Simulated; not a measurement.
## What a trial cell of TaH3 relaxes into

These are results of DFT PBE, scalar-relativistic, plane waves, PAW, not measurements. Cutoff 420 eV, Γ-centred k mesh, Gaussian smearing, no spin polarisation in the final step.

TaH3 was placed on the Na3As structure type (P6_3/mmc, No. 194), with Ta in place of As, H in place of Na, at a guessed volume.

```
Ta H
1.0
     3.76488    0.00000    0.00000
    -1.88244    3.26048    0.00000
     0.00000    0.00000    6.57734
Ta H
2 6
Direct
  0.33333 0.66667 0.25000
  0.66667 0.33333 0.75000
  0.00000 0.00000 0.25000
  0.00000 0.00000 0.75000
  0.33333 0.66667 0.58330
  0.66667 0.33333 0.08330
  0.33333 0.66667 0.91670
  0.66667 0.33333 0.41670
```

Cell and atoms relax at zero pressure; the relaxation can't lower the symmetry of the start. After a coarse first stage the cell is made exact in the group found at 0.06 Å.

Energies over the elements count from the elements' standard structures at the same level (H₂ as a molecule), with no empirical corrections.

(1) Which crystal results?

(2) What are its volume, energy, density and gap?

## Answers

(1) It keeps P6_3/mmc (No. 194). The result still has the Na3As structure. Conventional cell: a = 3.301 Å, c = 5.577 Å. Ta is coordinated by 5 H at 1.91–1.93 Å and 6 H at 2.09 Å; H on Wyckoff site b (2 atoms of the primitive cell) is coordinated by 3 Ta at 1.91 Å and 6 H at 2.09 Å; H on Wyckoff site f (4 atoms of the primitive cell) has 1 H at 1.71 Å, 1 Ta at 1.93 Å, 3 Ta at 2.09 Å and 6 H at 2.09–2.19 Å.

```cif
data_structure
_symmetry_space_group_name_H-M 'P6_3/mmc'
_symmetry_Int_Tables_number 194
_cell_length_a 3.3008
_cell_length_b 3.3008
_cell_length_c 5.5766
_cell_angle_alpha 90.000
_cell_angle_beta 90.000
_cell_angle_gamma 120.000
_cell_volume 52.62
loop_
_atom_site_label
_atom_site_type_symbol
_atom_site_symmetry_multiplicity
_atom_site_Wyckoff_symbol
_atom_site_fract_x
_atom_site_fract_y
_atom_site_fract_z
_atom_site_occupancy
Ta1 Ta 2 c 0.33333 0.66667 0.25000 1
H1 H 2 b 0.00000 0.00000 0.25000 1
H2 H 4 f 0.33333 0.66667 0.59637 1
```

(2) The volume per atom is 6.58 Å³. The density is 11.61 g/cm³ and the energy over the elements is 0.08 eV/atom. The gap on the 12×12×8 mesh is 0 eV (a metal).

The final run used a 12×12×8 mesh on its 8-atom cell and 0.10 eV smearing. For metals, differences of a few meV/atom aren't resolved. Spin–orbit coupling is left out. Symmetry constrained the relaxation, so the result can be a saddle point. The steps took of the order of 40 core-seconds in all.

Cost: 5 runs of about 6.5 core-minutes in all, on Arm Neoverse V1 (shared hosts).